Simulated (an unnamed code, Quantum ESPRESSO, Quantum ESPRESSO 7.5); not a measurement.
**H-CC-Cl chair, 1 layer: response to a perpendicular field**

Wanted: polarisability and gap of H-CC-Cl chair, 1 layer against a perpendicular field.

Main program and level: Quantum ESPRESSO 7.5; plane-wave DFT, PBEsol, GBRV ultrasoft pseudopotentials (geometry and cross-check by the unnamed code with PAW datasets; geometry under PBE).

## (1) The structure

The cell holds 4 atoms: 1 Cl, 2 C and 1 H. Its edges and angles: a = 2.508 Å, b = 2.508 Å, c = 20.357 Å, α = 90.0°, β = 90.0°, γ = 120.0°. Vacuum lies along c.

This sheet is a model structure: its symmetry is held, and its stability is not tested here.

## (2) Geometry from the unnamed code

A relaxation in the unnamed code fixes the structure of this slab for the runs on it.

input.yaml reads:

```yaml
crystal:
  lattice:
    - [2.508, 0.0, 0.0]
    - [-1.254, 2.1719917127, 0.0]
    - [0.0, 0.0, 20.3566666667]
  atoms:
    - { symbol: Cl, position: [0.6666666667, 0.3333333333, 0.417553627] }
    - { symbol: C, position: [0.6666666667, 0.3333333333, 0.5049942689] }
    - { symbol: C, position: [0.3333333333, 0.6666666667, 0.52988374] }
    - { symbol: H, position: [0.3333333333, 0.6666666667, 0.582446373] }
kpoints:
  mp_grid: { grid: [12, 12, 1] }
hamiltonian:
  xc: pbe
scf:
  occupations: { method: fermi_dirac, width: 0.05 }
  convergence: { dr2_threshold: 1.0e-08 }
efield:
  axis: 3
  dipole_correction: true
  ramp_position: 0.97
  ramp_width: 0.04
relax:
  f_tol: 0.01
  cell: { fix: [c, alpha, beta] }
output:
  write_potential: true
  write_density: true
  volumetric_format: npy
```

Command:

```sh
> dft run input.yaml --threads 2 --pin off --max-ram 4096MiB --backend cpu --events-out ev --progress --plain --runs-dir out
```

Numbers of over 12 decimals in the logs are rounded to 6 here.

What it wrote:

```text
Warning: relax.cell: scf.convergence.dr2_threshold = 1e-8 eV is looser than the 4e-10 eV advised for a relaxation that steers and ends on the stress (1e-10 eV for each atom of the cell: 4). What an SCF threshold leaves in a stress goes as its square root, and in the free energy as the threshold itself, and one threshold admits the most on a small cell: [figures from the program's tests cut] Set scf.convergence.dr2_threshold to 4e-10 eV or tighter. The threshold is an SCF's pass mark: one that does not reach it within its budget of iterations ends unconverged, or closes short of it on a stop that the run arms, and scf.convergence.dr2_threshold's page says what that costs each kind of run
Engine: dft, aarch64-unknown-linux-gnu
Pseudopotentials: kind: paw
Pseudopotential: Cl, paw, valence charge 7, recommended cutoff 420 eV (normal), Cl.paw
Pseudopotential: C, paw, valence charge 4, recommended cutoff 420 eV (normal), C.paw
Pseudopotential: H, paw, valence charge 1, recommended cutoff 420 eV (normal), H.paw
Functional definition: PBE
  parameter kappa = 0.804
  parameter beta = 0.066725
  exchange = pbe_x(kappa = kappa, mu = beta*pi^2/3)
  correlation = pbe_c(beta = beta)
Crystal: 4 atoms, lattice volume = 110.890 Å³
Basis set: ecut = 420 eV, 2163 PW (Γ), exchange–correlation on 36×36×288 points (8 copies of the dense FFT grid, shifted against one another)
Bands: 12, of which v1, the nominal top of the filled ones, is band 8 counted from 1 (7 counted from 0)
Symmetry: 6 space group operations
Space group: P3m1 (ITA 156), of the structure as read, at distance tolerance 4.8e-5 Å
k-points: 19 of 144 (time reversal used)
Non-local potential: Cl, projectors of the file, l = 0: 2, l = 1: 2, l = 2: 2
Non-local potential: C, projectors of the file, l = 0: 2, l = 1: 2, l = 2: 1
Non-local potential: H, projectors of the file, l = 0: 2, l = 1: 1
PAW form: soft (Blöchl's): semilocal exchange-correlation on the pseudo side does not see the compensation charge
PAW one-centre angular grid: Cl, 110 points (default); XC on 64 Gauss nodes
PAW one-centre angular grid: C, 110 points (default); XC on 64 Gauss nodes
PAW one-centre angular grid: H, 110 points (default); XC on 64 Gauss nodes
Initial density: superposition of atomic densities (neutral atoms: chi_scale 0, normalization atom), corrected by the library's trained network
Initial wavefunctions: pseudopotential atomic-orbital guess
Functional: x = pbe(κ = 0.804, μ = 0.219515), c = pbe(β = 0.066725)
SCF iter   1: F=—  HF=-1594.597788 eV  |F-HF|=—  |Δ(HF+E_count)|=         —  Δρ=1.25e-2  dr2=4.34e-1  ethr=1.77e-3  p=0.082 e·Å  D=1.33e-1 V/Å  ΔV_dip=-2.71 eV  dr2_dipole=1.54e-1  V_vac-E_F(+/−)=0.90/3.62 eV  ⟨swp⟩=8.3  Hψ=1812  notcnv=0
efield: sawtooth ramp at fractional position 0.9700 (set: `efield.ramp_position`, or a place that a band, a saddle search or an elastic batch's reference lends), width 0.0400; the density the first Hamiltonian is built on has a dipole p = 0.082 e·Å; the dipole correction subtracts the counter field D = 1.33e-1 V/Å, which shifts the + side's vacuum level by -2.71 eV against the − side's; the planar-averaged density in the ramp window peaks in size at 4.6e-5 e/Å³
preconditioner: auto → LDOS  [insulator: Δε(μ)=0.188 eV  Ē_g=13.939 eV  σ=0.050 eV  W_gap=0.60  n_scr=12 (ndim 8)  ℏωp=14.1 eV  f_vac=0.671  D(μ)=1.10/eV (n_scr^D=8)  ε∞_Penn≈2.0  β→1.0]
SCF iter   2: F=—  HF=-1594.494807 eV  |F-HF|=—  |Δ(HF+E_count)|=   1.03e-1  Δρ=6.00e-3  dr2=9.34e-2  ethr=1.77e-3  p=0.041 e·Å  D=6.62e-2 V/Å  ΔV_dip=-1.35 eV  dr2_dipole=2.55e-3  V_vac-E_F(+/−)=1.40/2.75 eV  ⟨swp⟩=2.3  Hψ=563  notcnv=0
SCF iter   3: F=—  HF=-1594.488767 eV  |F-HF|=—  |Δ(HF+E_count)|=   6.04e-3  Δρ=4.18e-3  dr2=6.96e-2  ethr=5.84e-4  p=0.038 e·Å  D=6.27e-2 V/Å  ΔV_dip=-1.28 eV  dr2_dipole=2.82e-2  V_vac-E_F(+/−)=1.64/2.91 eV  ⟨swp⟩=3.5  Hψ=473  notcnv=0
SCF iter   4: F=—  HF=-1594.477366 eV  |F-HF|=—  |Δ(HF+E_count)|=   1.14e-2  Δρ=1.05e-3  dr2=1.83e-2  ethr=4.35e-4  p=0.027 e·Å  D=4.38e-2 V/Å  ΔV_dip=-0.89 eV  dr2_dipole=7.44e-3  V_vac-E_F(+/−)=1.79/2.69 eV  ⟨swp⟩=2.8  Hψ=402  notcnv=0
SCF iter   5: F=—  HF=-1594.476121 eV  |F-HF|=—  |Δ(HF+E_count)|=   1.24e-3  Δρ=7.42e-4  dr2=4.63e-3  ethr=1.14e-4  p=0.017 e·Å  D=2.78e-2 V/Å  ΔV_dip=-0.57 eV  dr2_dipole=1.70e-3  V_vac-E_F(+/−)=2.03/2.60 eV  ⟨swp⟩=2.5  Hψ=354  notcnv=0
SCF iter   6: F=—  HF=-1594.475733 eV  |F-HF|=—  |Δ(HF+E_count)|=   3.88e-4  Δρ=3.65e-4  dr2=4.38e-4  ethr=2.90e-5  p=0.010 e·Å  D=1.65e-2 V/Å  ΔV_dip=-0.33 eV  dr2_dipole=4.86e-5  V_vac-E_F(+/−)=2.25/2.58 eV  ⟨swp⟩=2.3  Hψ=336  notcnv=0
SCF iter   7: F=—  HF=-1594.475697 eV  |F-HF|=—  |Δ(HF+E_count)|=   3.61e-5  Δρ=1.55e-4  dr2=4.42e-5  ethr=2.74e-6  p=0.009 e·Å  D=1.49e-2 V/Å  ΔV_dip=-0.30 eV  dr2_dipole=1.89e-7  V_vac-E_F(+/−)=2.30/2.60 eV  ⟨swp⟩=2.5  Hψ=433  notcnv=0
SCF iter   8: F=—  HF=-1594.475707 eV  |F-HF|=—  |Δ(HF+E_count)|=   1.01e-5  Δρ=4.56e-5  dr2=9.81e-6  ethr=2.76e-7  p=0.009 e·Å  D=1.48e-2 V/Å  ΔV_dip=-0.30 eV  dr2_dipole=1.14e-6  V_vac-E_F(+/−)=2.31/2.61 eV  ⟨swp⟩=2.1  Hψ=388  notcnv=0
SCF iter   9: F=—  HF=-1594.475704 eV  |F-HF|=—  |Δ(HF+E_count)|=   2.71e-6  Δρ=1.16e-5  dr2=1.19e-6  ethr=6.13e-8  p=0.009 e·Å  D=1.48e-2 V/Å  ΔV_dip=-0.30 eV  dr2_dipole=1.66e-7  V_vac-E_F(+/−)=2.32/2.63 eV  ⟨swp⟩=2.6  Hψ=341  notcnv=0
SCF iter  10: F=—  HF=-1594.475705 eV  |F-HF|=—  |Δ(HF+E_count)|=   3.52e-7  Δρ=2.96e-6  dr2=4.82e-8  ethr=7.45e-9  p=0.009 e·Å  D=1.48e-2 V/Å  ΔV_dip=-0.30 eV  dr2_dipole=8.34e-9  V_vac-E_F(+/−)=2.33/2.63 eV  ⟨swp⟩=1.7  Hψ=277  notcnv=0
SCF iter  11: F=-1594.475705 eV  HF=-1594.475705 eV  |F-HF|=5.25e-9  |Δ(HF+E_count)|=   4.09e-8  Δρ=9.00e-7  dr2=5.90e-9  ethr=6.25e-11  p=0.009 e·Å  D=1.47e-2 V/Å  ΔV_dip=-0.30 eV  dr2_dipole=4.20e-9  V_vac-E_F(+/−)=2.33/2.63 eV  ⟨swp⟩=10.0  Hψ=1594  notcnv=0
SCF 1 converged in 11 iterations: F = -1594.475705 eV  dr2 = 5.90e-9
  greatest PAW one-centre occupation: 0.922 electrons in one spin orbital (limit 2), on the Cl atom at site 0 (counted from 0), in its partial waves of l = 0
relax step   1: F+E_penalty+E_count = -1594.47570488 eV  Δ(F+E_penalty+E_count) = +0.000e0 eV  max|allowed force component| = 2.496e0 eV/Å  Δτ_max = 0.0000 Å  P = +10.825 GPa  Ω = 110.890 Å³  fix = [c, alpha, beta]  reactions: c +1.729 GPa  (11 SCF iters, accepted)
Crystal: 4 atoms, lattice volume = 121.967 Å³
Basis set: ecut = 420 eV, 2427 PW (Γ), exchange–correlation on 36×36×288 points (8 copies of the dense FFT grid, shifted against one another)
[...]
relax step  11: F+E_penalty+E_count = -1595.49500362 eV  Δ(F+E_penalty+E_count) = +1.431e-5 eV  max|allowed force component| = 5.366e-3 eV/Å  Δτ_max = 0.0003 Å  P = +0.044 GPa  Ω = 134.156 Å³  energy of the carried Pulay correction = -6.162e-4 eV  fix = [c, alpha, beta]  reactions: c +0.017 GPa  (6 SCF iters, accepted)
relax step  12: F+E_penalty+E_count = -1595.49493796 eV  Δ(F+E_penalty+E_count) = +6.566e-5 eV  max|allowed force component| = 1.919e-4 eV/Å  Δτ_max = 0.0002 Å  P = +0.001 GPa  Ω = 134.281 Å³  energy of the carried Pulay correction = -7.052e-4 eV  fix = [c, alpha, beta]  reactions: c +0.002 GPa  (6 SCF iters, accepted)
iter 1 solved again at ethr=1.82e-6 eV; its pass at ethr=3.10e-3 eV (dr2=2.91e-4 eV) is discarded
SCF iter   1: F=—  HF=-1595.495385 eV  |F-HF|=—  |Δ(HF+E_count)|=         —  Δρ=4.31e-5  dr2=1.62e-7  ethr=1.82e-6  p=0.075 e·Å  D=1.02e-1 V/Å  ΔV_dip=-2.07 eV  dr2_dipole=2.30e-9  V_vac-E_F(+/−)=1.18/3.25 eV  ⟨swp⟩=3.1  Hψ=2276  notcnv=0
efield: sawtooth ramp at fractional position 0.9700 (set: `efield.ramp_position`, or a place that a band, a saddle search or an elastic batch's reference lends), width 0.0400; the density the first Hamiltonian is built on has a dipole p = 0.075 e·Å; the dipole correction subtracts the counter field D = 1.02e-1 V/Å, which shifts the + side's vacuum level by -2.07 eV against the − side's; the planar-averaged density in the ramp window peaks in size at 2.7e-6 e/Å³
eigensolver tolerance schedule: the retry pair's looser diagonalisation over-reported the residual by 1796.80 of it (diagonalisation noise at an unbounded share of the residual, at the tolerance the schedule requests for it); recorded, not acted on — ethr = c·dr2/N_el stays at c = 1.0e-1
preconditioner: auto → none  [insulator: Δε(μ)=0.503 eV  Ē_g=12.900 eV  σ=0.050 eV  W_gap=0.99  n_scr=12 (ndim 8)  ℏωp=12.8 eV  f_vac=0.693  D(μ)=0.01/eV (n_scr^D=0)  ε∞_Penn≈2.0]
SCF iter   2: F=—  HF=-1595.495564 eV  |F-HF|=—  |Δ(HF+E_count)|=   1.79e-4  Δρ=2.14e-5  dr2=1.32e-7  ethr=1.01e-9  p=0.075 e·Å  D=1.02e-1 V/Å  ΔV_dip=-2.07 eV  dr2_dipole=3.20e-8  V_vac-E_F(+/−)=1.18/3.25 eV  ⟨swp⟩=3.0  Hψ=510  notcnv=0
SCF iter   3: F=—  HF=-1595.495625 eV  |F-HF|=—  |Δ(HF+E_count)|=   6.03e-5  Δρ=1.33e-5  dr2=3.67e-7  ethr=8.25e-10  p=0.076 e·Å  D=1.02e-1 V/Å  ΔV_dip=-2.07 eV  dr2_dipole=8.36e-8  V_vac-E_F(+/−)=1.18/3.25 eV  ⟨swp⟩=3.1  Hψ=426  notcnv=0  recentre
iter 4 met the thresholds in force, and the SCF goes on: an eigenvalue changes by 10.69 meV, over its tolerance of 3.16 meV (output.eigenvalues, Limitations)
SCF iter   4: F=-1595.495667 eV  HF=-1595.495659 eV  |F-HF|=8.52e-6  |Δ(HF+E_count)|=   3.38e-5  Δρ=4.15e-6  dr2=6.72e-9  ethr=6.25e-11  p=0.075 e·Å  D=1.02e-1 V/Å  ΔV_dip=-2.07 eV  dr2_dipole=5.95e-10  V_vac-E_F(+/−)=1.18/3.25 eV  ⟨swp⟩=11.1  Hψ=2021  notcnv=0
iter 5 met the thresholds in force, and the SCF goes on: an eigenvalue changes by 9.40 meV, over its tolerance of 3.16 meV (output.eigenvalues, Limitations)
SCF iter   5: F=-1595.495667 eV  HF=-1595.495665 eV  |F-HF|=2.35e-6  |Δ(HF+E_count)|=   6.19e-6  Δρ=1.71e-6  dr2=9.86e-10  ethr=4.20e-11  p=0.075 e·Å  D=1.02e-1 V/Å  ΔV_dip=-2.07 eV  dr2_dipole=1.52e-10  V_vac-E_F(+/−)=1.18/3.25 eV  ⟨swp⟩=8.6  Hψ=1732  notcnv=0
Mixer restart at iter 5: flushing history
SCF iter   6: F=-1595.495667 eV  HF=-1595.495667 eV  |F-HF|=1.23e-8  |Δ(HF+E_count)|=   2.35e-6  Δρ=1.25e-6  dr2=1.13e-8  ethr=6.16e-12  p=0.075 e·Å  D=1.02e-1 V/Å  ΔV_dip=-2.07 eV  dr2_dipole=2.01e-9  V_vac-E_F(+/−)=1.18/3.25 eV  ⟨swp⟩=3.6  Hψ=465  notcnv=0  κ⁻¹=1.0e0(r=1)
SCF iter   7: F=-1595.495667 eV  HF=-1595.495667 eV  |F-HF|=6.67e-10  |Δ(HF+E_count)|=   1.75e-9  Δρ=2.78e-7  dr2=7.22e-10  ethr=6.16e-12  p=0.075 e·Å  D=1.02e-1 V/Å  ΔV_dip=-2.07 eV  dr2_dipole=2.61e-10  V_vac-E_F(+/−)=1.18/3.25 eV  ⟨swp⟩=7.1  Hψ=1561  notcnv=0
SCF 13 converged in 7 iterations: F = -1595.495667 eV  dr2 = 7.22e-10
relax step  13: F+E_penalty+E_count = -1595.49566712 eV  Δ(F+E_penalty+E_count) = -7.292e-4 eV  max|allowed force component| = 3.855e-4 eV/Å  Δτ_max = 0.0000 Å  P = +0.001 GPa  Ω = 134.281 Å³  fix = [c, alpha, beta]  reactions: c -0.001 GPa  stress off target by 2.08e-3 GPa on what of the cell is left free  SCF on the basis re-selected at this cell (its energy is not comparable with the rows above)  (7 SCF iters)
basis re-selected at this cell: Δ(F+E_penalty+E_count) = -7.292e-4 eV, ΔP = +0.000 GPa vs the last step (what re-selecting the basis moved, of the pressure what is left beyond the Pulay correction that the steps carried, after the strain that the cell walked since its last selection, with what the two solves' SCF thresholds leave and, on support functions, any second-order correction that the steps lacked; it is no m [...]
SCF converged after 7 iterations
an eigenvalue changed by more than its tolerance at an iteration that met the thresholds in force, so the SCF went on 2 times, its first undamped step at iteration 5: the last check found none over its tolerance
Free energy (F): -1595.495667 eV
Harris-Foulkes:  -1595.495667 eV  (|F-HF|=6.67e-10)
Internal energy: -1595.495561 eV  (E = F + TS)
E sigma→0 (E₀):  -1595.495614 eV
Entropy (-TS):   -0.000106 eV (-0.027 meV/atom)
Fermi energy:    0.844786 eV
Dipole field:    D = 0.101698 V/Å  (p = 0.075468 e·Å, saw-weighted, corrected)
Work function:   Φ+ = 1.1803 eV   Φ− = 3.2505 eV
Levels:          The Fermi level and band energies are counted from a zero that moves with the ramp; work functions are not
--- Per-component energies (eV) ---
  E_band       = -137.074270
  E_kinetic    = 353.009159
  E_local      = -7870.770693  (includes V_loc(G=0)·N_el)
  E_nonlocal   = 82.673792
  E_hartree    = 3779.712141
  E_xc         = -211.697411
  E_vxc        = -252.173549  (∫ρ·V_xc dr)
  E_paw        = -857.344864  (= ΣΔE_a)
  E_vpaw       = -9.642861  (= ΣTr[D̂ρ^β])
  E_aug_tail   = -0.001268  (compensation charges beyond the density's cutoff)
  E_efield     = 0.003837  (sawtooth field / dipole correction)
  E_vefield    = 0.406178  (∫n·V_field dr)
  E_ewald      = 3128.919746
  E_smearing   = -0.000106  (= −TS)
  E_closure    = -0.000000  (closes the sum)
  Σ components = -1595.495667   (vs F -1595.495667, Δ=0.00e0)
--- Forces (eV/Å), atoms counted from 1 ---
  atom   1  Cl    -0.00000000    -0.00000000     0.00006314
  atom   2  C      0.00000000     0.00000000    -0.00010350
  atom   3  C      0.00000000    -0.00000000     0.00038883
  atom   4  H      0.00000000     0.00000000    -0.00033508
  max |Σ_I F_I| component: 1.34e-5 eV/Å
--- Stress (GPa, compression-positive) ---
        0.002076       0.000000      -0.000000
       -0.000000       0.002076       0.000000
       -0.000000       0.000000      -0.000727
  P = ⅓ Tr σ = 0.0011 GPa (0.011 kbar)
--- Band table (eV; the first three rows and the last of 19) ---
  k-point 0: bands = [... 4 lower, -3.6717, -3.6717, 0.5732, 0.5732, 1.0775, 2.3374, 2.8625, 3.6404]
  k-point 1: bands = [... 4 lower, -4.3601, -3.9116, -0.0368, 0.4616, 1.2422, 2.5084, 2.9959, 3.9550]
  k-point 2: bands = [... 4 lower, -5.3710, -4.4774, -1.4059, 0.1492, 1.7257, 2.8585, 3.2879, 3.9690]
  k-point 18: bands = [... 4 lower, -7.4247, -6.0500, -4.7530, -4.1995, 4.2199, 5.2837, 7.0657, 8.3813]
--- Relaxed structure (11 steps of the walk, 10 accepted, 2 SCFs on fresh bases) ---
  F+E_penalty+E_count = -1595.49566712 eV   max|allowed force component| = 3.855e-4 eV/Å   (the final SCF, on the basis selected at the relaxed cell)
  cell:  # Å, volume = 134.2814 Å³
    - [2.759874, 0.0, 0]
    - [-1.379937, 2.390121, 0]
    - [0, 0, 20.3566666667]
  atoms:
    - { symbol: Cl, position: [0.666667, 0.333333, 0.418638] }
    - { symbol: C, position: [0.666667, 0.333333, 0.505260] }
    - { symbol: C, position: [0.333333, 0.666667, 0.528341] }
    - { symbol: H, position: [0.333333, 0.666667, 0.582639] }
```

Run time: 19 s. Hardware: 2 threads of Arm Neoverse V2, shared host; peak memory 0.39 GiB; 37 s of CPU time.

The steps of the relaxation:

```csv
step,energy less that of the first step (eV),largest force component (eV/Å),pressure (GPa),volume (Å³)
1,0.0000,2.4961,10.82,110.89
2,-0.7336,1.0536,4.92,121.97
3,-0.9479,0.7194,0.83,129.88
4,-0.9696,0.4336,-0.23,132.97
5,-0.9734,0.0936,-0.06,133.30
6,-0.9735,0.0264,-0.03,133.29
7,-0.9736,0.0032,-0.05,133.27
8*,-1.0184,0.0216,0.31,133.27
9,-1.0193,0.0122,0.10,133.99
10,-1.0185,0.2381,-0.03,134.32
11,-1.0193,0.0054,0.04,134.16
12,-1.0192,0.0002,0.00,134.28
13*,-1.0200,0.0004,0.00,134.28
```

Relaxation steps marked * repeat the geometry before them on a plane-wave basis chosen anew for their cell, so energy and pressure can jump there. Relaxation step 10 was tried and not accepted.

Forces are held to the 6 operations that the run works with; a distortion that breaks them can't arise in this run.

```csv
cell as run,before,after,change
a (Å),2.508,2.760,+10.0 %
b (Å),2.508,2.760,+10.0 %
```

The atoms that moved most (Å, along periodic axes as changes of fractional coordinates times the final cell, across vacuum about the mean position):

| atom | dx | dy | dz | length |
| --- | --- | --- | --- | --- |
| C3 | 0.000 | 0.000 | -0.031 | 0.031 |
| Cl1 | 0.000 | 0.000 | 0.022 | 0.022 |
| C2 | 0.000 | 0.000 | 0.005 | 0.005 |

Final coordinates:

```xyz
4
Lattice="2.7599 0.0000 0.0000 -1.3799 2.3901 0.0000 0.0000 0.0000 20.3567" Properties=species:S:1:pos:R:3
Cl    1.3799    0.7967    8.5221
C     1.3799    0.7967   10.2854
C     0.0000    1.5934   10.7553
H     0.0000    1.5934   11.8606
```

Read from the output:

```
free energy                                                      : -1595.4957 eV
energy at zero smearing                                          : -1595.4956 eV
Fermi energy                                                     : 0.8448 eV
gap by band count                                                : 0.5043 eV
symmetry operations                                              : 6
dipole along the normal                                          : 0.07547 e·Å
vacuum level at the upper face over a Fermi level inside the gap : 1.180 eV
vacuum level at the lower face over a Fermi level inside the gap : 3.250 eV
```

(Continued in part 2 of 6.)

[Logs are printed without paths, hosts, clocks, repeated set-up lines and the standing remarks that a program may print on its own settings, such as how far it seeks lower states.]

[Hosts, paths, dates, database ids (printed as entryN), source tags and the programs' standing remarks are cut or masked in the printed files.]

[Maps of the electrostatic potential energy from the unnamed code leave out the sawtooth potential of an applied field or a dipole correction, so their vacuum need not be flat; planar profiles and work functions include it.]
